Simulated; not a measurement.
SnGeO4 on the sites of tetragonal HfO2 (relaxed group P2_1/m) (it has left that coordination), relaxed with r2SCAN. Ge is surrounded by 5 O at 1.75–1.93 Å; O is surrounded by 1 Ge at 1.75 Å and 1 Sn at 1.93 Å; O is surrounded by 2 Ge at 1.92 Å and 1 Sn at 2.13 Å; Sn is surrounded by 5 O at 1.93–2.13 Å; O is surrounded by 1 Ge at 1.80 Å and 1 Sn at 2.02 Å; O is surrounded by 1 Ge at 1.93 Å and 2 Sn at 2.03 Å.

Space group P2_1/m (No. 11). a = 5.663 Å, b = 3.669 Å, c = 6.559 Å, α = 90.00°, β = 99.61°, γ = 90.00°
```tsv
atom	site	symmetry	x	y	z
Ge	2e	m	0.2186	0.7500	0.8244
O	2e	m	0.3693	0.7500	0.0805
O	2e	m	0.1225	0.2500	0.8311
Sn	2e	m	0.2359	0.7500	0.3331
O	2e	m	0.4077	0.7500	0.6291
O	2e	m	0.0876	0.2500	0.3562
```

4 runs of a plane-wave code on this cell differ in the functional (and in the settings that go with it). Levels are in eV from each run's valence top; v1 is the last filled band, c1 the first empty one.

Run A, mean stress 0.0 GPa (compression positive):
```tsv
point	v4	v3	v2	v1	c1	c2
Γ	-1.03	-0.98	-0.36	-0.14	1.85	4.81
Z	-0.66	-0.66	0.00	0.00	4.62	4.62
D	-0.74	-0.74	-0.23	-0.23	5.57	5.57
```

Run B, mean stress -1.4 GPa (compression positive):
```tsv
point	v4	v3	v2	v1	c1	c2
Γ	-1.05	-0.99	-0.30	-0.17	2.92	6.03
Z	-0.58	-0.58	0.00	0.00	5.80	5.80
D	-0.68	-0.68	-0.26	-0.26	6.84	6.84
```

Run C, mean stress +8.5 GPa (compression positive):
```tsv
point	v4	v3	v2	v1	c1	c2
Γ	-1.02	-0.94	-0.39	-0.13	1.28	4.18
Z	-0.67	-0.67	0.00	0.00	3.97	3.97
D	-0.74	-0.74	-0.23	-0.23	4.91	4.91
```

Run D, mean stress -1.5 GPa (compression positive):
```tsv
point	v4	v3	v2	v1	c1	c2
Γ	-1.05	-0.98	-0.28	-0.16	3.64	6.80
Z	-0.58	-0.58	0.00	0.00	6.56	6.56
D	-0.68	-0.68	-0.26	-0.26	7.62	7.62
```

Q: Match the runs to PBE, r2SCAN, HSE06, PBE0.

A: A is r2SCAN, B is HSE06, C is PBE, D is PBE0. In order of the gap: PBE 1.28, r2SCAN 1.85, HSE06 2.92, PBE0 3.64 eV. The stress vanishes for r2SCAN, which relaxed the cell.

(Calculated; spin-unpolarised; the phase may be known or hypothetical.)

The runs are scalar-relativistic, without spin-orbit coupling.

The stress of a hybrid is loosely converged in these runs.

The meshes of the hybrids are coarse, so their gaps aren't converged to the digits shown.

Wall-clock times with 12 atoms in the input: r2SCAN single point, 10 s; PBE band structure, 21 s; r2SCAN relaxation, 40 s; PBE0 single point, 58 s; HSE06 single point, 64 s; PBE relaxation, 2.5 min. They ran on one NVIDIA H100 GPU, with 2 threads of AMD EPYC 7R13 (Zen 3). The times give a sense of scale, and aren't a controlled comparison. The hosts were shared, and the program was a development build.
